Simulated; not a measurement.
# CaGaN: further runs on the relaxed cell

An exercise on one series of results from a longer session: the logs are not shown, and one member is left open.

Computed with an electronic-structure code (DFT PBE, scalar-relativistic, plane waves, PAW, unless a step's input says otherwise).

1 further run of the same task is left out (set aside as unsound or not needed).

### The starting structure

It takes space group P4/nmm (No. 129, tetragonal). The conventional cell has a = 3.593 Å, b = 3.593 Å, c = 7.554 Å, α = 90.00°, β = 90.00°, γ = 90.00°. Around Ca (site symmetry 4mm) lie 5 N at 2.41 to 2.55 Å. Ga (site symmetry 4mm) is surrounded by 1 N at 1.86 Å. N (site symmetry 4mm) has 1 Ga at 1.86 Å and 5 Ca at 2.41 to 2.55 Å as nearest neighbours.

As a file:

```xyz
6
Lattice="3.5934 0.0000 0.0000 0.0000 3.5934 0.0000 0.0000 0.0000 7.5540" Properties=species:S:1:pos:R:3 pbc="T T T"
Ca    0.0000    1.7967    4.8994
Ca    1.7967    0.0000    2.6546
Ga    0.0000    1.7967    0.6262
Ga    1.7967    0.0000    6.9279
N     0.0000    1.7967    2.4887
N     1.7967    0.0000    5.0654
```

It is the result of an earlier relaxation at this level (volume 16.26 Å³/atom; gap on the mesh: none (metal)).

Set-up of the first run:

input.yaml reads:

```yaml
crystal:
  lattice:
    - [3.5933510756, 0.0, 0.0]
    - [0.0, 3.5933510756, 0.0]
    - [0.0, 0.0, 7.554027677]
  atoms:
    - { symbol: Ca, position: [0.0, 0.5, 0.6485809822] }
    - { symbol: Ca, position: [0.5, 0.0, 0.3514190178] }
    - { symbol: Ga, position: [0.0, 0.5, 0.0828901319] }
    - { symbol: Ga, position: [0.5, 0.0, 0.9171098681] }
    - { symbol: "N", position: [0.0, 0.5, 0.3294478336] }
    - { symbol: "N", position: [0.5, 0.0, 0.6705521664] }
basis:
  ecutwfc: 420
kpoints:
  mp_grid: { grid: [10, 10, 6] }
hamiltonian:
  xc: pbesol
scf:
  occupations: { method: gaussian, width: 0.1 }
output:
  forces: true
  stress: true
  eigenvalues: true
relax:
  adjacent_minimum: "off"
  f_tol: 0.005
  max_steps: 50
  cell: { stress_tol: 0.05 }
```

Launch:

```bash
$ dft run input.yaml --threads 2 --pin off --max-ram 5120MiB --backend cpu --events-out ev --progress --plain --runs-dir out
```

Steps of the session up to this table: Relaxing with PBEsol; The cell under PBE+D3(BJ); The cell under LDA.

One table of the session follows, with a row left open; its other results are not shown here.

| functional | a (Å) | b (Å) | c (Å) | volume (Å³/atom) |
| --- | --- | --- | --- | --- |
| PBE | 3.593 | 3.593 | 7.554 | 16.26 |
| PBEsol | 3.534 | 3.534 | 7.462 | 15.53 |
| PBE+D3(BJ) | 3.541 | 3.541 | 7.483 | 15.64 |
| LDA | ? | ? | ? | ? |

Q: Estimate the row for LDA from the others.

**Answer.** a (Å): 3.489; b (Å): 3.489; c (Å): 7.373; volume (Å³/atom): 14.96. In the column «a (Å)» it is the lowest.

The volumes rise in the order LDA, PBEsol, PBE+D3(BJ), PBE, over 8.7 %. PBE comes nearest to the reported cell (+1.3 %). The final runs have no spin polarisation, so no magnetic state was tried and one may lie lower.

Wall times with 6 atoms in the input, where recorded: PBE cell relaxation, 2.2 min; PBEsol cell relaxation, 2.5 min; PBE+D3(BJ) cell relaxation, 2.8 min; LDA cell relaxation, 2.8 min. They ran on 2 threads of Arm Neoverse N1. This isn't a like-for-like benchmark. The hosts were shared with other jobs. The program was a development build.
